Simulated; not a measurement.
# TeP₂, a cell with some sites substituted

```
CELL_PARAMETERS angstrom
4.11693 0.02130 0.01276
2.01637 -8.11798 0.11702
-0.01266 0.05557 -4.08016
ATOMIC_POSITIONS crystal
P 0.71390 0.48794 0.76147
P 0.24711 0.50231 0.28203
Te 0.12320 0.75614 0.69489
Te 0.91199 0.20364 0.23092
P 0.44884 0.12598 0.75306
P 0.47830 0.87536 0.21910
```

Method: r2SCAN, no spin polarisation; PAW, plane waves to 500 eV, 5×3×5 (shifted by 0, 0, 0.5 steps) mesh, cold occupations (width 0.0344 eV), atoms fixed.

- Charges: Bader charges in e: Te +0.29 to +0.36, P -0.19 to -0.12. In the mean Te gives up most and P takes most.
- Electronic structure: It is a metal, with about 3.4 states/eV a cell as the mean within 0.25 eV of the Fermi level, mostly P p (65 %) and Te p (25 %).
- Stress: The pressure is -6.3 GPa (compression positive), so with the atoms held at these fractions the cell would first shrink; the forces are large, so a full relaxation may end otherwise. The principal stresses -11.9, -7.6, 0.4 GPa differ, so its shape would change too.
- Forces: The largest is on P1 (and as large on other atoms): 1.14 eV/Å, components (-1.13, 0.01, 0.05). It makes 43° with the line to a nearest neighbour, P2 at 2.72 Å, pointing towards it.
- Formation energy: 0.88 eV an atom against the elements' usual phases (free molecules for gases, crystals otherwise, with no correction for O₂ or N₂), so at this geometry it isn't bound against them. Relaxing would lower it.

Origin: a cell with some sites substituted, so it need not be a known compound. Caveats: the k mesh is coarse if the cell is a metal.

Run time: the run behind this (6 atoms in its input) needed 41 s on 2 threads (processor not recorded). The program was a development build.
